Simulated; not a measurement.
# Sb (A7)

Computed with an electronic-structure code (plane waves, PAW, 420 eV cutoff): PBE with spin–orbit coupling, two-component spinors, Γ-centred 12×12×12 mesh, 0.05 eV Gaussian smearing. The datasets are the program's generated set soft_2.

```yaml
crystal:
  lattice:
    - [2.19005, 1.26443, 3.85063]
    - [-2.19005, 1.26443, 3.85063]
    - [0.00000, -2.52885, 3.85063]
  atoms:
    - { symbol: Sb, position: [0.23246, 0.23246, 0.23246] }
    - { symbol: Sb, position: [0.76754, 0.76754, 0.76754] }
```

Cell and atoms are those of this level's equilibrium.

Path: Γ–T–H2 | H0–L–Γ–S0 | S2–F–Γ, with Γ = (0.000, 0.000, 0.000), T = (0.500, 0.500, 0.500), H2 = (0.761, 0.239, 0.500), H0 = (0.500, -0.239, 0.239), L = (0.500, 0.000, 0.000), S0 = (0.369, -0.369, 0.000), S2 = (0.631, 0.000, 0.369), F = (0.500, 0.000, 0.500) in reciprocal vectors of the calculation's cell.

Problem. Is it a metal or an insulator, and if it has a gap, where are the band edges on this path?

Solution. A metal: bands cross the Fermi level.

Levels between -3 and 5 eV from the Fermi level at the path's named points:
| point | below E_F (eV) | above E_F (eV) |
| --- | --- | --- |
| Γ | -2.24 -2.24 -1.55 -1.55 -1.38 -1.38 | 1.78 1.78 2.56 2.56 2.89 2.89 |
| T | -1.49 -1.49 -0.96 -0.96 -0.57 -0.57 | 0.17 0.17 0.52 0.52 1.15 1.15 |
| H2 and H0 | -0.74 -0.74 | 0.76 0.76 4.51 4.51 4.73 4.73 |
| L | -1.89 -1.89 -1.78 -1.78 -0.24 -0.24 -0.17 -0.17 | 0.35 0.35 0.72 0.72 |
| S0 and S2 | -2.63 -2.63 | 2.58 2.58 3.15 3.15 4.31 4.31 |
| F |  | 1.72 1.72 4.54 4.54 |

The structure is built of weakly bound bilayers, and this functional has no dispersion term, so their spacing and all that hangs on it (volume, the soft elastic constants, low modes, dielectric constants) are poorly given. The relaxed cell is 7 % larger in volume than the cell of this structure in the Crystallography Open Database (29.96 Å³/atom, 1969).

A run of the calculation behind this (2 atoms in its input, 3 SCF iterations) took 1.7 min on 4 threads (processor not recorded). The program was a development build.
